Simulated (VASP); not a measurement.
Wanted: the native input for a VASP 6.6.1 run.

```
Task                   : single point
Functional             : PBE
Potentials or basis    : VASP PAW PBE potentials, release 64 (Sr_sv, Te)
Cutoff                 : 520 eV
k mesh                 : 6 × 6 × 6
Occupations            : gaussian, width 0.02 eV
Spin                   : no spin polarisation
Dipole correction      : no
Further INCAR settings : ALGO = Normal; EDIFF = 1e-07; NBANDS = 15
```

The structure of SrTe lies in POSCAR:

```
SrTe
1.0
    0.0000000000      3.7368000000      3.7368000000
    3.7368000000      0.0000000000      3.7368000000
    3.7368000000      3.7368000000      0.0000000000
Sr Te
1 1
Direct
    0.0000000000      0.0000000000      0.0000000000
    0.2500000000      0.2500000000      0.2500000000
```

The cell comes from a database or a generator and needn't be the stable form of this composition.

One way to write it, as run:

INCAR

```
PREC = Accurate
ENCUT = 520
EDIFF = 1E-7
ISMEAR = 0
SIGMA = 0.02
LREAL = F
LASPH = T
NELM = 60
ALGO = Normal
ISIF = 2
LWAVE = F
LCHARG = F
GGA = PE
NBANDS = 15
```

KPOINTS

```
regular mesh
0
Gamma
  6 6 6
```

Potentials or basis: VASP PAW PBE potentials, release 64 (Sr_sv, Te).

Launch:

```sh
$ cat potpaw_PBE.64/Sr_sv/POTCAR potpaw_PBE.64/Te/POTCAR > POTCAR
$ mpirun -np 1 vasp_std > vasp.out
```

It gave:

```
Pressure               : 0.0 GPa
Band gap on the k mesh : 2.75 eV, indirect (least direct gap 2.88 eV)
```

Caveat: spin-orbit coupling is left out, which moves the levels of the heavy elements.

Wall time 22 s on 1 thread of Intel(R) Xeon(R) Platinum 8488C (Sapphire Rapids) (shared host), peak memory 0.25 GiB.
